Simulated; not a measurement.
A 12-atom cell of ZrTi3O8 built on tetragonal HfO2 (relaxed group Pmm2) (no longer in that coordination) was relaxed with 3 functionals in a PAW code, cell and atoms free, the symmetry of the start kept (meshes: PBE 6×4×4, r2SCAN 6×4×4, PBEsol 6×4×4). No spin polarisation and no zero-point or thermal motion; the cell was built from a prototype and may be hypothetical.

The PBEsol result:
```xyz
12
Lattice="3.6978 0.0000 0.0000 0.0000 6.3054 0.0000 0.0000 0.0000 5.5534" Properties=species:S:1:pos:R:3 pbc="T T T"
Ti    0.0000    0.0000    0.3303
Ti    1.8489    1.5730    2.5418
O     1.8489    0.0000    3.4268
O     1.8489    0.0000    0.9449
O     0.0000    1.5888    1.8831
O     0.0000    1.4012    4.7617
Zr    0.0000    3.1527    0.1197
Ti    1.8489    4.7324    2.5418
O     1.8489    3.1527    3.5835
O     1.8489    3.1527    0.9889
O     0.0000    4.7166    1.8831
O     0.0000    4.9042    4.7617
```

Space group Pmm2 (No. 25), orthorhombic; conventional cell a = 3.698 Å, b = 6.305 Å, c = 5.553 Å, 10.79 Å³ an atom. Ti is surrounded by 6 O at 1.80–2.22 Å; Ti is surrounded by 6 O at 1.80–2.24 Å; O is surrounded by 2 Ti at 1.80 Å; O is surrounded by 4 Ti at 1.95–2.24 Å; O is surrounded by 3 Ti at 1.96–2.22 Å and 1 Zr at 2.36 Å; O is surrounded by 1 Ti at 1.80 Å and 1 Zr at 1.97 Å; Zr is surrounded by 6 O at 1.97–2.36 Å; O is surrounded by 2 Ti at 1.89 Å (further sites aren't listed).

(1) Order the functionals by the relaxed volume, smallest first.
A. PBEsol
B. PBE
C. r2SCAN

(2) What lattice does r2SCAN give?

(3) How does the cell change with PBE?

(4) Held at the r2SCAN cell, what mean stress does PBE find, and does its sign point to its own minimum?

Answers

(1) A (10.79 Å³/atom), C (10.92 Å³/atom), B (12.63 Å³/atom).

(2) a = 3.704 Å, b = 6.335 Å, c = 5.584 Å; the volume differs by +1.2 % from PBEsol's. Ti has 6 O at 1.80–2.24 Å; Ti has 6 O at 1.81–2.26 Å; O has 2 Ti at 1.81 Å (further sites aren't listed).

(3) a = 3.799 Å, b = 6.224 Å, c = 6.411 Å; the volume differs by +17.1 % from PBEsol's. Ti has 6 O at 1.80–2.25 Å; Ti has 6 O at 1.83–2.24 Å; O has 2 Ti at 1.83 Å (further sites aren't listed).

(4) Yes. PBE +4.73 GPa, and its relaxed volume is +15.7 % from r2SCAN's. Compression counts positive, so a positive stress asks for a larger cell.

Wall times with 12 atoms in the input: PBE band structure, 25 s; r2SCAN relaxation, 56 s; PBEsol relaxation, 3.5 min; PBE relaxation, 4.4 min. They ran on one NVIDIA H100 GPU, with 2 threads of AMD EPYC 7R13 (Zen 3). The times give a sense of scale, and aren't a controlled comparison. The hosts were shared, so the times are rough. The program was a development build.
